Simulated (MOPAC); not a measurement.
# How the settings of MOPAC move a run on BeI2

Simulated with MOPAC 23.2.5. This is a test of settings. The cell was built from a prototype and was relaxed with r2SCAN+rVV10 in plane waves (unnamed code). Not every such cell is a known phase. All runs are without spin polarisation.

The symmetry is R-3m (No. 166, trigonal); a = 3.834 Å, c = 20.027 Å in the conventional setting, 28.33 Å³ an atom. Be is surrounded by 6 I at 2.68 Å; I is surrounded by 3 Be at 2.68 Å.

The base run uses PM7 on a cluster of 81 atoms.

```
PM7 1SCF GRADIENTS AUX(PRECISION=6) THREADS=1
crystal as a cluster of 3x3x1 conventional cells

Be 0.000000 1 0.000000 1 0.000000 1
I 0.000000 1 0.000000 1 5.160925 1
I 0.000000 1 0.000000 1 14.865817 1
Be -1.916960 1 3.320273 1 -0.000000 1
I -1.916960 1 3.320273 1 5.160925 1
I -1.916960 1 3.320273 1 14.865817 1
Be -3.833921 1 6.640546 1 -0.000000 1
I -3.833921 1 6.640546 1 5.160925 1
I -3.833921 1 6.640546 1 14.865817 1
Be 3.833921 1 0.000000 1 0.000000 1
I 3.833921 1 0.000000 1 5.160925 1
I 3.833921 1 0.000000 1 14.865817 1
Be 1.916960 1 3.320273 1 -0.000000 1
I 1.916960 1 3.320273 1 5.160925 1
I 1.916960 1 3.320273 1 14.865817 1
Be 1.916960 1 1.106758 1 6.675581 1
I 1.916960 1 1.106758 1 11.836506 1
I 1.916960 1 1.106758 1 1.514656 1
Be 0.000000 1 6.640546 1 -0.000000 1
I 0.000000 1 6.640546 1 5.160925 1
I 0.000000 1 6.640546 1 14.865817 1
Be 0.000000 1 4.427030 1 6.675581 1
I 0.000000 1 4.427030 1 11.836506 1
[... 44 lines left out ...]
I 7.667842 1 4.427030 1 11.836506 1
I 7.667842 1 4.427030 1 1.514656 1
Be 7.667842 1 2.213515 1 13.351161 1
I 7.667842 1 2.213515 1 18.512086 1
I 7.667842 1 2.213515 1 8.190236 1
Be 5.750881 1 7.747303 1 6.675581 1
I 5.750881 1 7.747303 1 11.836506 1
I 5.750881 1 7.747303 1 1.514656 1
Be 5.750881 1 5.533788 1 13.351161 1
I 5.750881 1 5.533788 1 18.512086 1
I 5.750881 1 5.533788 1 8.190236 1
Be 3.833921 1 8.854061 1 13.351161 1
I 3.833921 1 8.854061 1 18.512086 1
I 3.833921 1 8.854061 1 8.190236 1
Tv 11.501762 1 0.000000 1 0.000000 1
Tv -5.750881 1 9.960818 1 -0.000000 1
Tv 0.000000 1 0.000000 1 20.026742 1
```

Command: `mopac run.mop`. It took 12 s on 1 thread of Intel(R) Xeon(R) Platinum 8259CL CPU @ 2.50GHz (Skylake/Cascade Lake), on a shared host, peak memory 0.1 GiB.

It converged with a gap of 8.77 eV. MOPAC's gap is a Hartree-Fock orbital gap, usually far wider than a measured one, and its energy is the heat of formation.

Each further run moved one setting: method (Hamiltonian); SCFCRT (SCF criterion); cluster (size of the cluster in conventional cells). Changes are from the base run, which isn't itself converged in every setting; energies of another Hamiltonian, functional, basis or charge aren't compared.

```json
{"setting": "method = MNDOD", "how it ended": "converged", "gap change (eV)": "-0.65", "energy change (meV/atom)": "–", "time (s)": "21"}
{"setting": "method = PM6-ORG", "how it ended": "refused", "gap change (eV)": "–", "energy change (meV/atom)": "–", "time (s)": "0.05"}
{"setting": "method = MNDO", "how it ended": "converged", "gap change (eV)": "-1.24", "energy change (meV/atom)": "–", "time (s)": "4.1"}
{"setting": "method = AM1", "how it ended": "converged", "gap change (eV)": "-2.95", "energy change (meV/atom)": "–", "time (s)": "4.5"}
{"setting": "SCFCRT = 1e-2 (poor on purpose)", "how it ended": "converged", "gap change (eV)": "0.00", "energy change (meV/atom)": "0.1", "time (s)": "11"}
{"setting": "cluster = 1x1x1 (poor on purpose)", "how it ended": "refused", "gap change (eV)": "–", "energy change (meV/atom)": "–", "time (s)": "0.05"}
```

With method = PM6-ORG nothing was computed: the Hamiltonian has no parameters for an element here. SCFCRT = 1e-2 changes nothing that matters here. With cluster = 1x1x1 nothing was computed: the program stopped at its input check.

The end of the log, shortened, for method = PM6-ORG:

```
    T2 =    -5.7508810      9.9608180     -0.0000000
    T3 =     0.0000000      0.0000000     20.0267420
          CARTESIAN COORDINATES
    NO.       ATOM           X           Y           Z
          DATA ARE NOT AVAILABLE FOR ELEMENT NO.  4
          Parameters for some elements are missing
           Empirical Formula: Be27 I54  =    81 atoms
 *     Error and normal termination messages reported in this calculation     *
 * Parameters for some elements are missing                                   *
 * JOB ENDED NORMALLY                                                         *
 TOTAL JOB TIME:             0.01 SECONDS
 == MOPAC DONE ==
```

No spin-orbit coupling is included; it can move band edges with weight on the heavy atoms by tenths of an eV.
